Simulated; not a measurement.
Runs of the program on TiSe. Symmetry: Pm-3m, No. 221, cubic system. The conventional cell has a = 3.403 Å, b = 3.403 Å, c = 3.403 Å, α = 90.00°, β = 90.00°, γ = 90.00°. Ti (site symmetry m-3m) has 8 Se at 2.95 Å as nearest neighbours. Around Se (site symmetry m-3m) lie 8 Ti at 2.95 Å. The cell comes from a database or a generator and needn't be the stable form of this composition.

```tsv
task	level	cell	k mesh	points for each segment of the path	mesh quality	gap on the mesh (eV)	pressure (GPa)	relaxed volume (Å³/atom)
relaxation of cell and atoms	PBE+D3(BJ)-ATM	relaxed	8 × 8 × 8	-	not flagged	none	0.0	15.75
relaxation of cell and atoms	PBE+D4	relaxed	8 × 8 × 8	-	not flagged	none	0.0	(b)
band structure	HSE06	as given	5 × 5 × 5	4	coarse	none	-16.8	-
single point	PBE0	as given	5 × 5 × 5	-	coarse	none	-17.0	-
band structure	PBEsol	as given	5 × 5 × 5	14	coarse	none	-18.2	-
relaxation of cell and atoms	PBE	relaxed	8 × 8 × 8	-	not flagged	none	0.0	(a)
band structure	LDA	as given	5 × 5 × 5	14	coarse	none	(c)	-
relaxation of cell and atoms	PBE+D3(BJ)	relaxed	8 × 8 × 8	-	not flagged	none	0.0	15.63
```

Alike in all rows: potentials or basis built-in PAW; no spin polarisation; cutoff (eV) 420; smearing fermi-dirac 0.05 eV.

Q: Estimate the missing entries.

A: (a) 16.43; (b) 15.93; (c) -20.6.

Caveats: some runs use coarse meshes; the volume moved by over 15 % (some runs); the plane-wave basis is chosen anew once the cell has moved, so the energies of steps on either side of that aren't comparable (some runs); the PAW data sets come from PBE, with cores solved anew for the run's functional, which leaves a small shift of forces and pressure (some runs); pairwise dispersion overbinds metals, which lowers pressure and volume (some runs); the thresholds are loose for stress (some runs).

A k mesh can miss the band edges, and the runs leave out spin-orbit coupling on Se.

A gap of «none» marks a metal or a gap under the smearing width.

Time and hardware: 8 timed runs behind this (inputs of 2 atoms) took 1.1 s to 2.1 min of wall time each (median 5.6 s), on 2 threads of Arm Neoverse V2. Among them: PBEsol band structure, 1.1 s; LDA band structure, 1.4 s; PBE cell relaxation, 5.4 s; PBE+D4 cell relaxation, 5.9 s; PBE0 single point, 19 s; HSE06 band structure, 2.1 min. Launch command: `dft run input.yaml --threads 2 --pin off --max-ram 5632MiB --backend cpu --events-out ev --progress --plain --runs-dir out`. Each time covers all that its run computed. The hosts were shared, so the times are rough. The program was a development build.
